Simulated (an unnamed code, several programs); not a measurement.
MgBr2 in the rutile structure, relaxed with r2SCAN in the unnamed code (plane waves, PAW): space group P4_2/mnm (No. 136), tetragonal; conventional cell a = 6.395 Å, c = 3.934 Å, 26.81 Å³ an atom. Mg has 6 Br at 2.65–2.75 Å; Br has 3 Mg at 2.65–2.75 Å. The cell was then scaled with its shape and fractional coordinates held, which makes it stiffer than a relaxed compression. Note: simulated data, non-magnetic, for a generated structure that need not be the stable one.

```tsv
V (Å³/atom)	E (meV/atom)
25.202	13.54
26.811	0.00
27.615	2.87
28.420	10.92
```

(1) Pass a cubic E = c₀ + c₁u + c₂u² + c₃u³, with u = V − 27.012 Å³, through these points.

(2) Where is the minimum, and what bulk modulus follows?

(3) Predict the energy and the pressure at the withheld volume, 26.007 Å³.

Answers

(1) c₀ = 0.18, c₁ = +1.829, c₂ = 4.542, c₃ = -0.3015 (meV and Å³).

(2) dE/du = 0 at u = -0.197, so V₀ = 26.81 Å³. B = V₀ d²E/dV² = 26.81 × (2c₂ + 6c₃u) = 26.81 × 9.442 = 253 meV/Å³, and 1 meV/Å³ is 0.16022 GPa: 41 GPa. A third-order Birch-Murnaghan fit to all five points gives 26.81 Å³ and 40 GPa.

(3) With u = -1.005: E ≈ 3.24 meV and P = −dE/dV ≈ +1.32 GPa. The run gives 3.20 meV and, from its stress, +1.31 GPa.

Time and hardware: 5 of the runs behind this (r2SCAN single point; inputs of 6 atoms) took 6.5 to 7.8 s of wall time each (median 6.7 s), on 2 threads of Arm Neoverse V2. Launch command: `dft run input.yaml --threads 2 --pin off --max-ram 3686MiB --backend cpu --events-out ev --progress --plain --runs-dir out`. The hosts were shared with other jobs. The unnamed code was a development build.
